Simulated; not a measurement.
# Two states of CrAuS2

```
CELL_PARAMETERS angstrom
1.73039 3.04984 -0.02846
-1.74216 3.05663 0.01348
-1.82440 1.00336 7.15037
ATOMIC_POSITIONS crystal
Au 0.90276 0.30050 0.48909
Cr 0.40203 0.39340 0.01258
S 0.93264 0.05736 0.83864
S 0.58273 0.62153 0.18011
```

Single point with r2SCAN. Cutoff 500 eV, PAW datasets, 6×6×3 (shifted by 0.5, 0, 0 steps) k mesh, fermi-dirac filling (width 0.1 eV).

State A: no moments (no spin polarisation). State B: Cr2 up (collinear spin).

Task: Which state is lower, and how do they differ?

Result: State B is lower by 202.6 meV an atom at zero smearing; in free energy at this smearing B lies -192.6 meV an atom from A.

```csv
state,free energy (meV/atom),largest moment in a small sphere (μB),net moment (μB/cell),gap on mesh (eV),pressure (GPa),largest force (eV/Å)
A,192.6,0.00,0.00,metal,6.4,6.40
B,0.0,2.13,2.88,metal,13.7,8.04
```

Origin: a strained cell with displaced atoms, so it need not be a known compound. Caveats: semilocal functionals often miss the gap of such magnets; the k mesh is coarse if the cell is a metal; atoms or cell far from equilibrium; odd electron count without spin polarisation, so a magnetic state may lie lower.

Time and hardware: of two timed runs behind this (inputs of 4 atoms), the shorter needed 79 s of wall time and the longer 2 min, on one thread (processor not recorded). The program was a development build.
